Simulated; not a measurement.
Crystal: CoS.

```
CELL_PARAMETERS angstrom
3.10980 3.10980 0.00000
-3.10980 3.10980 0.00000
0.00000 0.00000 3.10980
ATOMIC_POSITIONS crystal
Co 0.00000 0.00000 0.00000
Co 0.50000 0.50000 0.00000
S 0.50000 0.00000 0.50000
S 0.00000 0.50000 0.50000
```

Measurements of this composition are mostly on another form, of space group No. 194.

The cell isn't the ideal one: another cell of the same crystal, with 4 atoms.

Base run:

* Program: an electronic-structure code
* Functional: LDA
* Potentials or basis: built-in PAW
* Cutoff: 420 eV
* Density cutoff: 1680 eV
* k mesh: 4 × 4 × 6
* Occupations: gaussian, width 0.05 eV
* Spin: collinear spin, antiferromagnetic start
* Starting moments: [2.0, -2.0, 0.0, 0.0] μB
* Hubbard terms: Co d U = 6 eV

Its results: band gap on the k mesh none (metal or under the smearing width); pressure -5.9 GPa; net moment 0.00 μB per cell; site moments Co +2.53, -2.53; S -0.00, +0.00 μB.

Question: The run is repeated on the same cell with these changes: spin from collinear spin, antiferromagnetic start to collinear spin, ferrimagnetic start; moments at the start from [2.0, -2.0, 0.0, 0.0] to [2.0, -1.0, 0.0, 0.0]. What comes out?

Answer: Band gap on the k mesh none (metal or under the smearing width); pressure -5.9 GPa; net moment 0.12 μB per cell; site moments Co +2.57, -2.49; S +0.01 μB.

Caveats: the magnetic or orbital state may not be the lowest; the PAW data sets come from PBE, with cores solved anew for the run's functional, which leaves a small shift of forces and pressure.

Not every run made on this cell is shown here.

Of two timed runs behind this (LDA+U single point; inputs of 4 atoms), the shorter needed 13 s of wall time and the longer 24 s, on 2 threads of Intel Xeon at 2.7 GHz. Launch command: `dft run input.yaml --threads 2 --pin off --max-ram 5632MiB --backend cpu --events-out ev --progress --plain --runs-dir out`. The hosts were shared, and the program was a development build.
